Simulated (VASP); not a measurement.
# Ni (Im-3m) in VASP: further runs

The runs below take Ni through single point, with LDA.

Everything below comes from runs of VASP 6.6.1. Logs are shortened: lines on timing, memory, paths and dates and some standing lists are left out, and cuts for length are marked.

### Step 1. The crystal as given

The structure is cubic, space group Im-3m (No. 229). Conventional cell: a = 2.721 Å, b = 2.721 Å, c = 2.721 Å, α = 90.00°, β = 90.00°, γ = 90.00°. Ni (site symmetry m-3m) is surrounded by 8 Ni at 2.36 Å.

This isn't the form of Ni at room conditions, which is fcc.

### Step 2. Single point, LDA

Input file INCAR:

```
SYSTEM = Ni
  PREC = Accurate
  ENCUT = 520
  EDIFF = 1E-6
  ISMEAR = -1
  SIGMA = 0.1
  LREAL = .False.
  LASPH = .True.
  NELM = 60
  ALGO = Fast
  ISIF = 2
  LWAVE = .False.
  LCHARG = .False.
  NBANDS = 11
```

Input file KPOINTS:

```
regular mesh
0
Gamma
  26 26 26
  0 0 0
```

Input file POSCAR:

```
Ni
1.0
   -1.3602579849      1.3602579849      1.3602579849
    1.3602579849     -1.3602579849      1.3602579849
    1.3602579849      1.3602579849     -1.3602579849
Ni
1
Direct
    0.0000000000      0.0000000000      0.0000000000
```

Potentials or basis: VASP PAW LDA potentials, release 64 (Ni).

On the command line:

```sh
cat potpaw_LDA.64/Ni/POTCAR > POTCAR
mpirun -np 1 vasp_std > vasp.out
```

OUTCAR:

```text
SYSTEM = Ni
   PREC = Accurate
   ENCUT = 520
   EDIFF = 1E-6
   ISMEAR = -1
   LREAL = .False.
   LASPH = .True.
   NELM = 60
   ISIF = 2

 ion  position               nearest neighbor table
   1  0.000  0.000  0.000-

  LATTYP: Found a body centered cubic cell.
 ALAT       =     2.7205159698

  Lattice vectors:

 A1 = (  -1.3602579849,   1.3602579849,   1.3602579849)
 A2 = (   1.3602579849,  -1.3602579849,   1.3602579849)
 A3 = (   1.3602579849,   1.3602579849,  -1.3602579849)

Analysis of symmetry for initial positions (statically):
=====================================================================
 Subroutine PRICEL returns:
 Original cell was already a primitive cell.

 Routine SETGRP: Setting up the symmetry group for a
 body centered cubic supercell.

 Subroutine GETGRP returns: Found 48 space group operations
 (whereof 48 operations were pure point group operations)
 out of a pool of 48 trial point group operations.

The static configuration has the point symmetry O_h .

Analysis of symmetry for dynamics (positions and initial velocities):
=====================================================================
 Subroutine PRICEL returns:
 Original cell was already a primitive cell.

 Routine SETGRP: Setting up the symmetry group for a
 body centered cubic supercell.

 Subroutine GETGRP returns: Found 48 space group operations
 (whereof 48 operations were pure point group operations)
 out of a pool of 48 trial point group operations.

The dynamic configuration has the point symmetry O_h .

 Subroutine INISYM returns: Found 48 space group operations
 (whereof 48 operations are pure point group operations),
 and found     1 'primitive' translations

----------------------------------------------------------------------------------------

                                     Primitive cell

  volume of cell :      10.0676

  direct lattice vectors                    reciprocal lattice vectors
    -1.360257985  1.360257985  1.360257985     0.000000000  0.367577331  0.367577331
     1.360257985 -1.360257985  1.360257985     0.367577331  0.000000000  0.367577331
     1.360257985  1.360257985 -1.360257985     0.367577331  0.367577331  0.000000000

  length of vectors
     2.356035941  2.356035941  2.356035941     0.519832847  0.519832847  0.519832847

  position of ions in fractional coordinates (direct lattice)
     0.000000000  0.000000000  0.000000000

  ion indices of the primitive-cell ions
   primitive index   ion index
                 1           1

----------------------------------------------------------------------------------------

 KPOINTS: regular mesh

Automatic generation of k-mesh.
 Grid dimensions read from file:
 generate k-points for:   26   26   26

 Generating k-lattice:

  Cartesian coordinates                     Fractional coordinates (reciprocal lattice)
     0.000000000  0.014137590  0.014137590     0.038461538  0.000000000  0.000000000
     0.014137590  0.000000000  0.014137590     0.000000000  0.038461538  0.000000000
     0.014137590  0.014137590  0.000000000     0.000000000  0.000000000  0.038461538

  Length of vectors
     0.019993571  0.019993571  0.019993571

  Shift w.r.t. Gamma in fractional coordinates (k-lattice)
     0.000000000  0.000000000  0.000000000

 Subroutine IBZKPT returns following result:
 ===========================================

 Found    511 irreducible k-points:

 Following reciprocal coordinates:
            Coordinates               Weight
  0.000000  0.000000  0.000000      1.000000
  0.038462  0.000000  0.000000     12.000000
  0.076923  0.000000  0.000000     12.000000
  0.115385  0.000000  0.000000     12.000000
  0.153846  0.000000  0.000000     12.000000
  0.192308  0.000000  0.000000     12.000000
[... 16 lines left out ...]
  0.346154  0.038462  0.000000     48.000000
  0.384615  0.038462  0.000000     48.000000
 [... further k-points ...]
   k-points           NKPTS =    511   k-points in BZ     NKDIM =    511   number of bands    NBANDS=     11
   number of dos      NEDOS =    301   number of ions     NIONS =      1
   total plane-waves  NPLWV =   5832
   dimension x,y,z NGX =    18 NGY =   18 NGZ =   18
   dimension x,y,z NGXF=    36 NGYF=   36 NGZF=   36
   ions per type =               1
   NGX,Y,Z   is equivalent  to a cutoff of  12.70, 12.70, 12.70 a.u.
   NGXF,Y,Z  is equivalent  to a cutoff of  25.40, 25.40, 25.40 a.u.
 SYSTEM =  Ni
   PREC   = accura    normal or accurate (medium, high low for compatibility)
   ISTART =      0    job   : 0-new  1-cont  2-samecut
   ICHARG =      2    charge: 1-file 2-atom 10-const
   ISPIN  =      1    spin polarized calculation?
   LNONCOLLINEAR =      F non collinear calculations
   LSORBIT =      F    spin-orbit coupling
   LASPH  =      T    aspherical Exc in radial PAW
   ENCUT  =  520.0 eV  38.22 Ry    6.18 a.u.   4.38  4.38  4.38*2*pi/ulx,y,z
   NELM   =     60;   NELMIN=  2; NELMDL= -5     # of ELM steps
   EDIFF  = 0.1E-05   stopping-criterion for ELM
   LREAL  =      F    real-space projection
   EDIFFG = 0.1E-04   stopping-criterion for IOM
   NSW    =      0    number of steps for IOM
   IBRION =     -1    ionic relax: 0-MD 1-quasi-New 2-CG
   NFREE  =      0    steps in history (QN), initial steepest desc. (CG)
   ISIF   =      2    stress and relaxation
   ISYM   =      2    0-nonsym 1-usesym 2-fastsym
   POTIM  = 0.5000    time-step for ionic-motion
   TEBEG  =    0.0;   TEEND  =   0.0 temperature during run
   PSTRESS=    0.0 pullay stress
   NELECT =      10.0000    total number of electrons
   NUPDOWN=      -1.0000    fix difference up-down
   EMIN   =  10.00;   EMAX   =-10.00  energy-range for DOS
   EFERMI =   0.00;   METHOD = LEGACY
   ISMEAR =    -1;   SIGMA  =   0.10  broadening in eV -4-tet -1-fermi 0-gaus
   EFERMI_NEDOS =   21; number of points for ismear=-14 and -15
   IALGO  =     68    algorithm
   IMIX   =      4    mixing-type and parameters
     AMIX     =   0.40;   BMIX     =  1.00
     AMIX_MAG =   1.60;   BMIX_MAG =  1.00
  volume/ion in A,a.u.               =      10.07        67.94
  Fermi-wavevector in a.u.,A,eV,Ry     =   1.633429  3.086733 36.301565  2.668090
  Thomas-Fermi vector in A             =   2.725235
   LORBIT       =      0    0 simple, 1 ext, 2 COOP (PROOUT), +10 PAW based schemes
   GGA     = CA    functional components
   LHFCALC =     F    Hartree Fock is set to
   AEXX    =    0.0000 exact exchange contribution
   IVDW    =     0    specifies the selected vdW correction
   LEPSILON=     F    determine dielectric tensor
   LRPA    =     F    only Hartree local field effects (RPA)
 non-spin polarized calculation
 RMM-DIIS sequential band-by-band and
  energy-cutoff  :      520.00
  volume of cell :       10.07
 maximum number of plane-waves:       280
 NGX is ok and might be reduce to    18
   NGX =  9   NGY =  9   NGZ =  9

 number of electron      10.0000010 magnetization

 Free energy of the ion-electron system (eV)
  ---------------------------------------------------
  ext. energy  EPLUGINS =         0.00000000
  ---------------------------------------------------
  free energy    TOTEN  =        -6.51142499 eV

  energy without entropy =       -6.44901490  energy(sigma->0) =       -6.48021995

 E-fermi :  10.0276     XC(G=0): -14.0762

 val. band max:       10.0202802723   @ k =  -0.3846   0.5000   0.0769
 cond. band min:      10.0331360079   @ k =   0.4615   0.0000   0.0000
 fundamental gap:      0.0128557356
 Fermi energy:        10.0275900163

 k-point     1 :       0.0000    0.0000    0.0000
  band No.  band energies     occupation
      1       0.6713      2.00000
      2       7.8761      2.00000
      3       7.8761      2.00000
      4       7.8761      2.00000
      5       9.4057      1.99602
      6       9.4057      1.99602
      7      37.3680      0.00000
      8      37.3680      0.00000
      9      37.3680      0.00000
     10      42.8491      0.00000
     11      42.8491      0.00000

 k-point     2 :       0.0385    0.0000    0.0000
  band No.  band energies     occupation
      1       0.7364      2.00000
      2       7.8597      2.00000
      3       7.8749      2.00000
      4       7.9080      2.00000
      5       9.3885      1.99665
      6       9.4070      1.99597
      7      36.8601      0.00000
      8      37.2685      0.00000
      9      37.2988      0.00000
     10      42.2255      0.00000
     11      42.7556      0.00000

 k-point     3 :       0.0769    0.0000    0.0000
  band No.  band energies     occupation
      1       0.9304      2.00000
      2       7.8114      2.00000
      3       7.8695      2.00000
      4       8.0027      2.00000
      5       9.3413      1.99791
      6       9.4109      1.99581
      7      35.5532      0.00000
      8      36.9191      0.00000
      9      37.1110      0.00000
     10      41.5402      0.00000
     11      41.5601      0.00000

 k-point     4 :       0.1154    0.0000    0.0000
  band No.  band energies     occupation
      1       1.2488      2.00000
      2       7.7347      2.00000
      3       7.8545      2.00000
      4       8.1567      2.00000
      5       9.2773      1.99890
      6       9.4179      1.99551
      7      33.7969      0.00000
      8      36.2663      0.00000
      9      36.8510      0.00000
     10      40.0366      0.00000
     11      40.8965      0.00000
[... 239 lines left out ...]
 k-point    22 :       0.3077    0.0385    0.0000
  band No.  band energies     occupation
      1       4.4131      2.00000
      2       7.0876      2.00000
      3       7.9258      2.00000
      4       9.2264      1.99934
      5       9.5390      1.98501
      6       9.7401      1.89316
      7      22.8363      0.00000
      8      31.0413      0.00000
      9      32.9277      0.00000
     10      35.9805      0.00000
     11      39.5028      0.00000

 k-point    23 :       0.3462    0.0385    0.0000
  band No.  band energies     occupation
      1       4.8279      2.00000
      2       6.9867      2.00000
      3       8.3093      2.00000
      4       9.2828      1.99884
      5       9.5755      1.97847
      6      10.0468      0.90425
      7      21.0654      0.00000
      8      30.4712      0.00000
      9      32.1666      0.00000
     10      35.8074      0.00000
     11      39.4438      0.00000

 k-point    24 :       0.3846    0.0385    0.0000
  band No.  band energies     occupation
      1       5.0650      2.00000
      2       6.9063      2.00000
      3       8.8271      1.99999
      4       9.3403      1.99793
      5       9.6409      1.95902
      6      10.3376      0.08621
      7      19.4872      0.00000
      8      30.0302      0.00000
      9      31.5685      0.00000
     10      35.6810      0.00000
     11      39.4292      0.00000

 [... further k-points ...]

------------------------ aborting loop because EDIFF is reached ----------------------------------------

  FORCE on cell =-STRESS in cart. coord.  units (eV):
  Direction    XX          YY          ZZ          XY          YZ          ZX
  --------------------------------------------------------------------------------------
  -------------------------------------------------------------------------------------
  Total       -0.0254944     -0.0254944     -0.0254944     -0.0000000     -0.0000000     -0.0000000
  in kB       -4.0572476     -4.0572476     -4.0572476     -0.0000000     -0.0000000     -0.0000000
  external PRESSURE =      -4.0572476 kB  Pullay stress =       0.0000000 kB

 VOLUME and BASIS-vectors are now :
 -----------------------------------------------------------------------------
  energy-cutoff  :      520.00
  volume of cell :       10.07
      direct lattice vectors                 reciprocal lattice vectors
    -1.360257985  1.360257985  1.360257985     0.000000000  0.367577331  0.367577331
     1.360257985 -1.360257985  1.360257985     0.367577331  0.000000000  0.367577331
     1.360257985  1.360257985 -1.360257985     0.367577331  0.367577331  0.000000000

 POSITION                                       TOTAL-FORCE (eV/Angst)
 -----------------------------------------------------------------------------------
      0.00000      0.00000      0.00000         0.000000      0.000000      0.000000
 -----------------------------------------------------------------------------------
    total drift:                                0.000000      0.000000      0.000000

  FREE ENERGIE OF THE ION-ELECTRON SYSTEM (eV)
  ---------------------------------------------------
  free  energy   TOTEN  =        -6.5114249890 eV

  energy  without entropy=       -6.4490149039  energy(sigma->0) =       -6.48021995
```

It took 21 s on 1 thread of Intel Xeon 6975P-C (Granite Rapids), shared host; peak memory 0.15 GiB.

What came out:

```yaml
Free_energy: -6.5114 eV
Pressure: -0.4 GPa
Band_gap_on_the_k_mesh: none (metal or under the smearing width)
```

Levels at points of the mesh, in eV from the Fermi level:
```csv
k point,band 3,band 4,band 5,band 6,band 7,band 8
"(0.00, 0.00, 0.00)",-2.15,-2.15,-0.62,-0.62,27.34,27.34
"(0.50, 0.00, 0.00)",-0.68,-0.44,0.25,0.44,7.32,19.87
"(0.50, 0.50, 0.50)",0.18,0.18,0.18,10.30,10.30,10.30
```

Caveat: the run has no spin polarisation.

### Step 3. Single point, LDA

This run uses another cell than the first one, of 11.28 Å³/atom, 1.120 times its volume.

Input file INCAR:

```
SYSTEM = Ni
PREC = Accurate ; ENCUT = 520
EDIFF = 1E-7 ; ISMEAR = -1
SIGMA = 0.1 ; LREAL = .False.
LASPH = .True. ; NELM = 80
ALGO = Normal ; ISIF = 2
LWAVE = .False. ; LCHARG = .True.
LELF = .True. ; LVHAR = .True.
NBANDS = 11
```

Input file KPOINTS:

```
Automatic mesh
0
Gamma
  18 18 18
  0 0 0
```

Input file POSCAR:

```
Ni
1.0
   -1.4126263127      1.4126263127      1.4126263127
    1.4126263127     -1.4126263127      1.4126263127
    1.4126263127      1.4126263127     -1.4126263127
Ni
1
Direct
    0.0000000000      0.0000000000      0.0000000000
```

Potentials or basis: VASP PAW LDA potentials, release 64 (Ni).

On the command line:

```sh
cat potpaw_LDA.64/Ni/POTCAR > POTCAR
mpirun -np 1 vasp_std > vasp.out
```

Run time: 8.3 s. Hardware: 1 thread of Intel Xeon 6975P-C (Granite Rapids), shared host; peak memory 0.13 GiB.

The run converged. Its results:

| Item | Value |
| --- | --- |
| Free energy | -6.4210 eV |
| Pressure | -21.4 GPa |
| Band gap on the k mesh | none (metal or under the smearing width) |

Levels at points of the mesh, in eV from the Fermi level:
| k point | band 3 | band 4 | band 5 | band 6 | band 7 | band 8 |
| --- | --- | --- | --- | --- | --- | --- |
| (0.00, 0.00, 0.00) | -1.83 | -1.83 | -0.53 | -0.53 | 26.19 | 26.19 |
| (0.50, 0.00, 0.00) | -0.59 | -0.38 | 0.35 | 0.42 | 6.45 | 18.86 |
| (0.50, 0.50, 0.50) | 0.14 | 0.14 | 0.14 | 9.60 | 9.60 | 9.60 |

Caveat: so large a pressure means that the cell lies far from this level's equilibrium, or that cutoff or potentials fall short; the run has no spin polarisation.

[end of part 1 of 2]
